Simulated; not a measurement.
Gd₂CCl₂ (slab): thickness against strain

Results calculated with an electronic-structure code, not measured. A free-standing sheet under strain in its plane, atoms relaxed at each strain, energy counts from the given unstrained cell, stress is positive in compression, the sheet is isolated along c, plane waves with PAW datasets, Gamma-centred k mesh.

The cell before it is scaled or strained:
```
Gd2CCl2
1.0
      3.7344     0.0000     0.0000
     -1.8672     3.2341     0.0000
      0.0000     0.0000    36.7943
Gd C Cl
2 1 2
Direct
  0.33333 0.66667 0.49925
  0.66667 0.33333 0.42481
  0.00000 0.00000 0.46203
  0.66667 0.33333 0.54709
  0.33333 0.66667 0.37697
```

Settings of every row: functional PBE; dispersion D3(BJ); spin collinear; wave cutoff 420 eV; k mesh 12x12x1; occupations gaussian; smearing width 0.02 eV; boundary isolated; magnetic start parallel; strain kind biaxial.

Seed:
```
element  mean starting moment (μB)  atoms
     Gd                        7.6      2
```

Limits: a crossing between the sampled k points may be missed; f shell without a Hubbard U; no spin-orbit coupling, which matters for these elements; state may not be the lowest; xc potential rough in thin density.

Limits of some rows: the SCF threshold is loose for a stress in some rows (row 1).

```
row  strain (%)  thickness (Å)  energy change (meV/cell)
  1          -4              ?                         ?
  2          -2          6.354                     42.73
  3           2          6.165                      39.7
  4           4          6.071                    153.07
  5           7           5.93                    442.75
```

Question: what thickness should row 1 give?

Worked fit of thickness. Take t = strain, in %. The shown rows have t = -2, 2, 4, 7. Their means are 2.75 and 6.13 Å; the sums about the means are S_tt = 42.75 and S_ty = -2.014, whose ratio is the slope. Least squares give thickness = 6.2596 − 0.04711 × t Å. All shown rows lie on it to the printed digit. The withheld row has t = -4, so the fit gives 6.2596 − 0.04711 × (-4) = 6.448 Å.

The calculation gave 6.445 Å. The fit lies 0.003 Å (0.58 % of the column's range) above it; its largest miss of a shown row is 0.000 Å. This row lies beyond the range of the fit.

The other values of row 1: energy change 177.02 meV/cell.

Wall time of the runs with 5 atoms in the input: PBE+D3(BJ) relaxation (5 runs), 49 to 89 s each; PBE+D3(BJ) cell relaxation, 73 s. They ran on 4 threads of Arm Neoverse V2. Launch command: `dft run input.yaml --threads 4 --pin off --max-ram 10240MiB --backend cpu --events-out ev --progress --plain --runs-dir out`. Each time covers all that its run computed. The hosts were shared with other jobs. The program was a development build.
